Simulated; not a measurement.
The calculation used an electronic-structure code, DFT PBE, scalar-relativistic, plane waves, PAW. Cutoff 420 eV, Γ-centred meshes of about 0.25 Å⁻¹ or finer for metals and 0.3 Å⁻¹ for insulators (2π included), Gaussian smearing. Collinear spin where magnetic atoms keep a moment.

Relaxed structures of Cd2CuO3, with energies over the first row. Coordination counts O atoms around Cd and Cu (those within 1.25 times the shortest such distance or 1.15 times the sum of covalent radii; a plus sign parts nearer from farther groups).

```
#    form                   sites  V (Å³/atom)  coordination  ΔE (meV/atom)                             moments
1    Immm  Cd 4i; Cu 2a; O 4j, 2d         12.3  Cd 6, Cu 4+2              0  ferromagnetic moments up to 0.6 μB
2   P-3m1  Cd 2d; Cu 1a; O 2d, 1b         12.2    Cd 6, Cu 6              1  ferromagnetic moments up to 0.6 μB
3  I4/mmm  Cd 4e; Cu 2a; O 4e, 2b         12.4  Cd 6, Cu 2+4              7  ferromagnetic moments up to 0.6 μB
```

A further structure, relaxed alike (no moments):

```yaml
crystal:
  lattice:
    - [-1.61330, 1.90406, 6.13023]
    - [1.61330, -1.90406, 6.13023]
    - [1.61330, 1.90406, -6.13023]
  atoms:
    - { symbol: Cd, position: [0.65241, 0.65241, 0.00000] }
    - { symbol: Cd, position: [0.34759, 0.34759, 0.00000] }
    - { symbol: Cu, position: [0.00000, 0.00000, 0.00000] }
    - { symbol: O, position: [0.15981, 0.15981, 0.00000] }
    - { symbol: O, position: [0.84019, 0.84019, 0.00000] }
    - { symbol: O, position: [0.50000, 0.00000, 0.50000] }
```

Problem. Where does it fall in the ranking, and at what energy?

Solution. It is the lowest, 39 meV/atom below row 1, with space group Immm (No. 71) and 12.6 Å³/atom. Counting O atoms around Cd and Cu, this cell has Cd 7, Cu 4 and row 1 has Cd 6, Cu 4+2. Around Cd lie 1 O at 2.30 Å and 6 O at 2.47–2.50 Å; Cu has 4 O at 1.90–1.96 Å; O on a site of symmetry mm2 is surrounded by 1 Cu at 1.96 Å, 1 Cd at 2.30 Å and 4 Cd at 2.50 Å; O on a site of symmetry mmm has 2 Cu at 1.90 Å and 4 Cd at 2.47 Å.

The k mesh leaves some 4 meV/atom of noise in the energy of each metallic cell. In such compounds of Cu a zero gap at this level may well be an artefact, since no Hubbard U is applied. In Immm at 12.6 Å³/atom an odd number of electrons in the primitive cell allows no gap without spin; a larger cell or a magnetic state could open one. The magnetic state reached may not be the lowest. Trial moments fell under 0.15 μB along the way in Immm; another start might hold them. With atoms moved at random, the further cell (by 12 meV/atom) fell into a lower structure. Row 1, row 2 and row 3 had no clear such test and can be saddle points. Some types were kept out of the candidates beforehand, so the set may lack a known form.

Wall time of the runs, where recorded: PBE cell relaxation (5 runs, 6 atoms), 81 s to 12 min each on one thread; PBE phonon run, 10 min on 3 threads. They ran on Intel Xeon Platinum 8375C (Ice Lake). Launch command of the longest: `dft run input.yaml --threads 1 --pin off --max-ram 2560MiB --backend cpu --events-out ev --progress --plain --runs-dir out`. Each time covers all that its run computed. The hosts were shared, so the times are rough. The program was a development build.
